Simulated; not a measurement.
Method: DFT PBE, scalar-relativistic, plane waves, PAW. All cells share a 420 eV cutoff and Γ-centred k meshes spaced at most about 0.3 Å⁻¹ (about 0.25 or finer for metals, 2π included). No spin polarisation.

Each guess is relaxed in cell and atoms at zero pressure, on a coarse mesh first where it starts far from rest and then on a converged one. The steps can't lower the symmetry of the start, but it can rise. Energies are static (0 K, no zero-point motion).

Two unrelaxed guesses for CaB₃:

Guess 1.

```yaml
crystal:
  lattice:
    - [7.55852, 0.00000, 0.00000]
    - [-3.77926, 6.54587, 0.00000]
    - [0.00000, 0.00000, 3.44468]
  atoms:
    - { symbol: Ca, position: [0.33333, 0.66667, 0.00000] }
    - { symbol: Ca, position: [0.66667, 0.33333, 0.00000] }
    - { symbol: B, position: [0.81000, 0.19000, 0.50000] }
    - { symbol: B, position: [0.81000, 0.62000, 0.50000] }
    - { symbol: B, position: [0.38000, 0.19000, 0.50000] }
    - { symbol: B, position: [0.19000, 0.81000, 0.50000] }
    - { symbol: B, position: [0.19000, 0.38000, 0.50000] }
    - { symbol: B, position: [0.62000, 0.81000, 0.50000] }
```

Guess 2.

```yaml
crystal:
  lattice:
    - [4.53036, 2.61560, 1.22014]
    - [-4.53036, 2.61560, 1.22014]
    - [0.00000, -5.23121, 1.22014]
  atoms:
    - { symbol: Ca, position: [0.50000, 0.50000, 0.50000] }
    - { symbol: B, position: [0.80795, 0.19205, 0.00000] }
    - { symbol: B, position: [0.19205, 0.00000, 0.80795] }
    - { symbol: B, position: [0.00000, 0.80795, 0.19205] }
```

Problem. Which guess leads to the lower structure, and by how much?

Solution. Guess 2 ends lower, by 0.38 eV/atom. Guess 1: P6/mmm at 21.3 Å³/atom → P6/mmm at 12.6 Å³/atom; Guess 2: R32 at 21.7 Å³/atom → R32 at 19.5 Å³/atom. Counting B atoms around Ca (those within 1.25 times the shortest such distance or 1.15 times the sum of covalent radii; a plus sign parts nearer from farther groups), the end of guess 1 has Ca 6 and the end of guess 2 has Ca 6+6. The end of guess 1 holds B–B nets (shortest 1.73 Å); the end of guess 2 holds B–B chains (shortest 1.54 Å). End of guess 1. Conventional cell: a = 4.899 Å, c = 4.851 Å. Ca has 6 B at 2.66 Å and 3 Ca at 2.83 Å; B is surrounded by 2 B at 1.73 Å, 2 B at 1.91 Å, 2 B at 2.57 Å and 2 Ca at 2.66 Å. End of guess 2. Conventional cell: a = 7.684 Å, c = 4.579 Å. Ca has 6 B at 2.73 Å and 6 B at 3.36 Å; around B lie 2 B at 1.54 Å, 2 Ca at 2.73 Å, 2 B at 3.06 Å and 2 Ca at 3.36 Å.

Ends held by symmetry can be saddle points. Neither end is the lowest form computed: that has space group Immm (No. 71) and lies 6 meV/atom below the better end. Even the lowest of the cells shown lies +0.18 eV/atom against the elements. Some structure types and database cells were kept out of the candidates from the start, so a known form may be missing.
